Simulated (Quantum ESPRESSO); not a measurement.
# TiP in Quantum ESPRESSO: the effect of functional

TiP:

```
Ti P
1.0
     0.00000    2.77530    2.77530
     2.77530    0.00000    2.77530
     2.77530    2.77530    0.00000
Ti P
1 1
Direct
  0.50000 0.50000 0.50000
  0.25000 0.25000 0.25000
```

The cell was built by a generator and needn't be a form met in nature.

Alike in all runs:

```yaml
Program: Quantum ESPRESSO 7.5
Task: phonons
Cutoff: 612 eV
Density_cutoff: 4898 eV
k_mesh: 7 × 7 × 7
Occupations: cold, width 0.2 eV
Spin: no spin polarisation
```

Each run relaxes the cell or the atoms first.

One run gave: relaxed volume 21.35 Å³/atom; highest phonon frequency 367 cm⁻¹. Which functional did it use?
A. revPBE
B. vdW-DF-cx
C. PBEsol
D. LDA
E. PW91

E.

```csv
functional,potentials or basis,relaxed volume (Å³/atom),highest phonon frequency (cm⁻¹)
LDA,GBRV 1.5 LDA,20.16,394
PBEsol,GBRV 1.5 PBEsol,20.67,383
BLYP,GBRV 1.5 PBE,22.34,349
PW91,GBRV 1.5 PBE,21.35,367
revPBE,GBRV 1.5 PBE,21.70,358
vdW-DF-cx,GBRV 1.5 PBE,20.85,380
```

Caveats: the mesh is thin for the phonons of a metal; the potentials were made for another functional, which shifts forces and pressure (some runs).

Runs at the PBE level aren't shown here.

Wall-clock times: PW91 phonon run, 2.6 min; PBEsol phonon run, 2.6 min; LDA phonon run, 2.6 min; revPBE phonon run, 2.9 min; BLYP phonon run, 4.2 min; vdW-DF-cx phonon run, 6.9 min. They ran on one thread of Arm Neoverse V2. This isn't a like-for-like benchmark. The hosts were shared, so the times are rough.
